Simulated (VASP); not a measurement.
Here is a VASP 6.6.1 calculation.

File INCAR:

```
PREC     = Accurate       # precision mode
ENCUT    = 520            # plane-wave cutoff, eV
EDIFF    = 1E-8           # SCF threshold, eV
ISMEAR   = -1             # smearing method
SIGMA    = 0.05           # smearing width, eV
LREAL    = False          # projectors in reciprocal space
LASPH    = True           # aspherical terms in the spheres
NELM     = 80             # most SCF steps
ALGO     = Fast           # electronic algorithm
ISIF     = 2              # what is computed and relaxed
LWAVE    = False          # write WAVECAR
LCHARG   = False          # write CHGCAR
GGA      = PE             # functional
LEFG     = True         
NBANDS   = 36             # bands
```

KPOINTS

```
Automatic mesh
0
Gamma
  6 6 6
```

Contents of POSCAR:

```
YB12
1.0
    0.0000000000      3.7500000000      3.7500000000
    3.7500000000      0.0000000000      3.7500000000
    3.7500000000      3.7500000000      0.0000000000
Y B
1 12
Direct
    0.0000000000      0.0000000000      0.0000000000
    0.8377631702      0.5000000000      0.5000000000
    0.8377631702      0.5000000000      0.1622368298
    0.5000000000      0.8377631702      0.1622368298
    0.5000000000      0.8377631702      0.5000000000
    0.1622368298      0.5000000000      0.5000000000
    0.5000000000      0.1622368298      0.5000000000
    0.5000000000      0.1622368298      0.8377631702
    0.1622368298      0.5000000000      0.8377631702
    0.1622368298      0.8377631702      0.5000000000
    0.5000000000      0.5000000000      0.8377631702
    0.5000000000      0.5000000000      0.1622368298
    0.8377631702      0.1622368298      0.5000000000
```

Potentials or basis: VASP PAW PBE potentials, release 64 (Y_sv, B).

Run with:

```sh
$ cat potpaw_PBE.64/Y_sv/POTCAR potpaw_PBE.64/B/POTCAR > POTCAR
$ mpirun -np 1 vasp_std > vasp.out
```

(1) Estimate the largest force.

(2) What does it give for the band gap on the k mesh?

Results:

(1) 0.007 eV/Å.

(2) none (metal or under the smearing width).

Time and hardware: the VASP run behind this (13 atoms in its input) took 6.4 min of wall time on one MPI rank of Intel Xeon Platinum 8259CL (Skylake/Cascade Lake). The host was shared with other jobs.
